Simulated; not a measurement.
**Is this Zr3Ge structure a true minimum?**

It was reached by relaxing an invented guess, and it needn't be the stable form of this composition.

Theory: DFT PBE, scalar-relativistic, plane waves, PAW. Plane waves to 420 eV, a k mesh through Γ of 10×10×10 on the computed 4-atom cell and Gaussian smearing (0.10 eV); no spin polarisation.

The cell below (4 atoms, space group Pm-3m (No. 221)) is relaxed within its symmetry.

```
Zr Ge
1.0
     4.34232    0.00000    0.00000
     0.00000    4.34232    0.00000
     0.00000    0.00000    4.34232
Zr Ge
3 1
Direct
  0.50000 0.00000 0.50000
  0.50000 0.50000 0.00000
  0.00000 0.50000 0.50000
  0.00000 0.00000 0.00000
```

For the test a repeat of it with 8 atoms (edges 4.34, 4.34, 8.68 Å) was strained at random (σ = 1.5 % a component), the atoms were moved at random (σ = 0.15 Å), and all was relaxed again on a coarse 6×6×4 mesh (in the run’s order of axes) with 0.20 eV smearing, with no symmetry imposed.

Question: Does it come back?

Answer: It returns, within 1 meV/atom of the unmoved cell on that mesh and with the same symmetry when read at 0.1 Å (P4/mmm at 0.01 Å, so small strains and shifts remain). So it is stable against the distortions that fit this cell and that this random move excites. Modes that don't fit the cell aren't tested.

Wall-clock times, where recorded: PBE single point (8 atoms), 7.6 s; PBE cell relaxation (2 runs, 4 to 8 atoms), 16 s to 2.9 min each. They ran on one thread of Intel Xeon 6975P-C (Granite Rapids). Each time covers all that its run computed. The hosts were shared with other jobs. The program was a development build.
